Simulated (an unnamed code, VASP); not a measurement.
**Two plane-wave programs on CdTe**

File POSCAR:

```
CdTe
1.0
    0.0518232908      3.2799551157      3.2799551157
    3.2799551157      0.0518232908      3.2799551157
    3.3317784066      3.3317784066      0.0000000001
Cd Te
1 1
Direct
    0.0031164195      0.0031164195     -0.0031164195
    0.2468835805      0.2468835805      0.2531164195
```

INCAR.step1

```
SYSTEM = CdTe
PREC = Accurate ; ENCUT = 520
ISMEAR = 0 ; SIGMA = 0.01
LREAL = .FALSE. ; LASPH = .TRUE.
NELM = 100 ; NBANDS = 16
GGA = PE ; ALGO = Normal
EDIFF = 1E-4 ; LWAVE = .TRUE.
LCHARG = .FALSE.
```

File INCAR.step2:

```
SYSTEM = CdTe
PREC = Accurate ; ENCUT = 520
EDIFF = 1E-6 ; ISMEAR = 0
SIGMA = 0.01 ; LREAL = .FALSE.
LASPH = .TRUE. ; NELM = 100
ALGO = Normal ; ISIF = 2
LWAVE = .FALSE. ; LCHARG = .FALSE.
METAGGA = R2SCAN ; LMIXTAU = .TRUE.
NBANDS = 16 ; ISTART = 1
```

Contents of KPOINTS:

```
Automatic mesh
0
G
  6 6 6
  0 0 0
```

Input for the unnamed code:

```yaml
crystal:
  lattice:
    - [0.0518232908, 3.2799551157, 3.2799551157]
    - [3.2799551157, 0.0518232908, 3.2799551157]
    - [3.3317784066, 3.3317784066, 1.0e-10]
  atoms:
    - { symbol: Cd, position: [0.0031164195, 0.0031164195, -0.0031164195] }
    - { symbol: Te, position: [0.2468835805, 0.2468835805, 0.2531164195] }
kpoints:
  mp_grid: { grid: [6, 6, 6] }
  band_path:
    path:
      - [0.0, 0.0, 0.0]
      - [-0.5, -0.5, 0.0]
      - [-0.375, -0.375, 0.25]
      - [-0.375, 0.0, 0.375]
      - [0.0, 0.0, 0.5]
      - [-0.5, -0.25, 0.25]
    npoints: 1
hamiltonian:
  xc: r2scan
scf:
  occupations: { method: fixed }
  n_extra_bands: 4
output:
  forces: true
  stress: true
  eigenvalues: true
```

Change from the starting cell: shear_xy strain +3.2%.

Alike in both runs: task single point; functional r2SCAN; k mesh 6 × 6 × 6; no spin polarisation.

|  | VASP | unnamed code |
| --- | --- | --- |
| version | VASP 6.6.1 | unnamed code |
| potentials or method | VASP PAW PBE potentials, release 64 (Cd, Te) | plane waves, PAW |
| plane-wave cutoff (eV) | 520 | 500 |
| occupations | gaussian, width 0.01 eV | fixed |
| valence electrons in the cell | 18 | 36 |

The unnamed code gave:

| Property | Result |
| --- | --- |
| gap on the k mesh at the Fermi level (eV) | 1.07 |
| pressure (GPa) | 0.0 |
| largest component of the traceless stress (GPa) | 0.63 |

**Question.** Estimate VASP's values.

**Answer.** gap on the k mesh at the Fermi level (eV): 1.06; pressure (GPa): 0.1; largest component of the traceless stress (GPa): 0.63.

The two sets of potentials don't hold the same shells in valence.

Caveats: the PAW data sets were made with another functional, which shifts forces and pressure a little (VASP); spin-orbit coupling is left out, which moves the levels of the heavy elements.

Cost of the runs:

- unnamed code: 4.4 s of wall time on 4 threads (processor not recorded), started by `dft run input.yaml --threads 4 --pin off --max-ram 3686MiB --backend cpu --events-out ev --progress --plain --runs-dir out`.

Each run was timed once on a host shared with other jobs, which can slow it. A run may also have computed things that aren't shown. The unnamed code was a development build. These times show the scale of the cost.
